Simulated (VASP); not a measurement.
The system is Mg2ZnO3.

```
Mg Zn O
1.0
     2.64801   -4.58137    0.00000
     2.64801    4.58137    0.00000
    -0.02004    0.00000    3.02135
Mg Zn O
2 1 3
Cartesian
  2.6480 -1.5393 0.0000
  2.6480 1.5393 0.0000
  0.0000 0.0000 0.0000
  1.3140 2.2907 1.5107
  1.3140 -2.2907 1.5107
  2.6380 0.0000 1.5107
```

The cell was built by a generator and needn't be a form met in nature.

| Property | Result |
| --- | --- |
| Program | VASP 6.6.1 |
| Task | relaxation of cell and atoms |
| Functional | PBE |
| Potentials or basis | VASP PAW PBE potentials, release 64 (Mg, Zn, O) |
| Cutoff | 520 eV |
| k mesh | 3 × 3 × 5 |
| Occupations | gaussian, width 0.15 eV |
| Spin | no spin polarisation |

At the start: pressure -6.7 GPa; volume 12.22 Å³/atom.

Question: How do energy, volume and symmetry change on relaxing?

Answer: Over 6 steps the energy falls by 116.6 meV/atom and the volume is 11.55 Å³/atom (-5.5 %); space group P6/mmm (No. 191, to 0.05 Å).

Step by step:
```
step  energy change (eV)  largest force (eV/Å)  pressure (GPa)  volume (Å³)
   1              0.0000                0.1015           -6.75        73.31
   2             -0.6842                0.0526            3.00        67.63
   3             -0.6933                0.1206            1.55        68.11
   4             -0.6937                0.0335            1.50        68.24
   5             -0.6933                0.0674            1.23        68.35
   6             -0.6997                0.0315            0.01        69.28
```

Final structure:
```
Mg Zn O
1.0
     2.70353   -4.66331    0.00071
     2.70353    4.66331    0.00071
    -0.01971    0.00000    2.74748
Mg Zn O
2 1 3
Direct
  0.66720 0.33280 0.00000
  0.33280 0.66720 0.00000
  0.00000 0.00000 0.00000
  0.00000 0.50000 0.50000
  0.50000 0.00000 0.50000
  0.50000 0.50000 0.50000
```

Caveat: the k mesh is coarse (spacing up to 0.46 Å⁻¹), so the values aren't converged.

The PBE cell relaxation behind this (6 atoms in its input) needed 50 s on one MPI rank of Intel Xeon Platinum 8488C (Sapphire Rapids). Launch command: `mpirun -np 1 vasp_std > vasp.out`. The host was shared with other jobs, which can slow a run.
